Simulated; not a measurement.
Li: changes ranked by their effect on the pressure

```yaml
crystal:
  lattice:
    - [3.05442, 0.00000, 0.00000]
    - [-1.52721, 2.64521, 0.00000]
    - [0.00000, 0.00000, 4.99520]
  atoms:
    - { symbol: Li, position: [0.33333, 0.66667, 0.25000] }
    - { symbol: Li, position: [0.66667, 0.33333, 0.75000] }
```

Atom numbers follow the list: Li1, Li2.

The structure comes from a relaxation in the same program, started in the hcp type, and has space group P6_3/mmc. Whether it is a known phase or the ground state wasn't checked.

The calculation used DFT, PBE, all-electron LAPW, scalar-relativistic.

Numerical set-up: a Γ-centred 16×16×9 k mesh, Fermi–Dirac smearing of 0.05 eV, basis error target 0.25 meV/atom, no spin polarisation.

In this reference run the pressure is 0.0 GPa (positive in compression). Each change below is made alone, on the same k mesh, with fractional coordinates held unless an atom is moved; x, y and z are the Cartesian axes.

**Question.** One change shifts the pressure by -0.9 GPa. Which?
A. functional r2scan
B. volume scaled by 1.03
C. equal xy, yz and zx engineering shear strains of -1 %
D. functional lda

**Answer.** D. The others give: equal xy, yz and zx engineering shear strains of -1 %, 0.0 GPa; functional r2scan, +0.5 GPa; volume scaled by 1.03, -0.4 GPa.

Cost: 5 timed runs behind this (inputs of 2 atoms) needed 2.4 to 27 s of wall time each (median 4.2 s), on one thread of various AMD EPYC, Arm Neoverse and Intel Xeon processors. Launch command: `dft run input.yaml --threads 1 --pin off --max-ram 2048MiB --backend cpu --events-out ev --progress --plain --runs-dir out`. The hosts were shared with other jobs. The program was a development build.
